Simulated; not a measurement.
The elements of this relaxed trial crystal are hidden behind letters.

```
lattice vectors (Å)
   3.4401    0.0000    0.0000
   0.0000    3.4401    0.0000
   0.0000    0.0000    3.4401
fractional positions
X 0.0000 0.0000 0.0000
Z 0.5000 0.5000 0.5000
```

Theory: DFT PBE, scalar-relativistic, plane waves, PAW, and for the lanthanide a 4f-in-core norm-conserving potential. Cutoff 690 eV, Γ-centred 16×16×16 mesh (2-atom cell), Gaussian smearing of 0.10 eV, no spin polarisation.

```
Space group                                 : Pm-3m (No. 221)
Conventional cell                           : a = 3.440 Å
Volume per atom                             : 20.35 Å³
Density                                     : 10.68 g/cm³
Energy over the elements                    : −0.83 eV/atom
Gap on the 16×16×16 mesh of the 2-atom cell : 0 eV (a metal)
```

Energies are uncorrected and count from the elements' standard states at the same level.

Question: X is a lanthanide and Z is a d-block element of period 5. Which elements are they?

Answer: X = Tb, Z = Rh, so the formula is TbRh, here in the caesium chloride type. Density times volume gives a mean mass of 10.68 × 20.35/1.6605 = 130.9 u per atom, and this set has 130.9 u. Tb has 8 Rh at 2.98 Å and 6 Tb at 3.44 Å; Rh is surrounded by 8 Tb at 2.98 Å and 6 Rh at 3.44 Å. Other sets within the hints have nearly the same mass, so mass alone doesn't settle it; this one was computed.

Trial moments died out on the coarse mesh, so the last step has no spin; another magnetic start might hold. A structure relaxed within its symmetry needn't be a true minimum.

The lanthanide is trivalent by construction, without f bands, f moments or other valences. The reference runs of the other elements, and any phases without the lanthanide, used 420 eV, which shifts energies against them by under 10 meV/atom. The lanthanide's reference is the lowest of its hcp, dhcp and fcc cells.

Wall-clock times with 2 atoms in the input, where recorded: PBE single point (2 runs), 3.9 to 10 s each; PBE cell relaxation, 2.3 min. They ran on one thread of Intel Xeon at 2.5 GHz (Skylake/Cascade Lake). Launch command: `dft run input.yaml --threads 1 --pin off --max-ram 2560MiB --backend cpu --events-out ev --progress --plain --runs-dir out`. Each time covers all that its run computed. The hosts were shared, so the times are rough. The program was a development build.
